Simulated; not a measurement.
Runs of the program on CrF2. All rows change the cell; the cell of one of them follows. It takes space group C2/m (No. 12, monoclinic). The conventional cell has a = 5.364 Å, b = 3.288 Å, c = 3.782 Å, α = 90.00°, β = 90.04°, γ = 90.00°. Cr (site symmetry 2/m) is surrounded by 6 F at 2.00 to 2.22 Å. Around F (site symmetry m) lie 3 Cr at 2.00 to 2.22 Å. The cell comes from a database or a generator and needn't be the stable form of this composition.

```tsv
level	spin	U	k mesh	gap on the mesh (eV)	pressure (GPa)	moment (μB)	largest force (eV/Å)
PBE+U	collinear, antiferromagnetic start	Cr d U = 2 eV	6 × 6 × 4	1.07	(b)	0.00	1.35
PBE+U	collinear, antiferromagnetic start	Cr d U = 6 eV	4 × 6 × 5	3.35	(c)	0.00	1.20
PBEsol+U	collinear, antiferromagnetic start	Cr d U = 2 eV	6 × 6 × 4	0.90	2.6	0.00	1.46
PBEsol+U	collinear, ferrimagnetic start	Cr d U = 2 eV	4 × 6 × 5	1.22	2.6	0.00	1.46
PBEsol+U	collinear, ferrimagnetic start	Cr d U = 7 eV	6 × 6 × 4	3.30	7.3	0.00	(a)
```

Alike in all rows: task single point; potentials or basis built-in PAW; cell another cell of the same crystal, with 6 atoms; cutoff (eV) 420; smearing gaussian 0.05 eV.

Fill in the values left out.

(a) 1.25; (b) 8.6; (c) 12.3.

Caveats: the magnetic or orbital state may not be the lowest; forces of over 1 eV/Å show positions far from the minimum, so gaps and moduli don't describe the material at rest; the PAW data sets come from PBE, with cores solved anew for the run's functional, which leaves a small shift of forces and pressure (some runs); odd divisions of the mesh miss points on the zone boundary, where band edges often lie, so the gap on the mesh can be too wide (some runs).

A k mesh can miss the band edges.

Not every run made on this cell is shown here.

Wall times with 6 atoms in the input: PBEsol+U single point (3 runs), 6.2 to 59 s each; PBE+U single point (2 runs), 7.1 to 48 s each. They ran on 2 threads of Arm Neoverse V2 or Intel Xeon at 2.7 GHz. Launch command: `dft run input.yaml --threads 2 --pin off --max-ram 5632MiB --backend cpu --events-out ev --progress --plain --runs-dir out`. Each time covers all that its run computed. The hosts were shared, so the times are rough. The program was a development build.
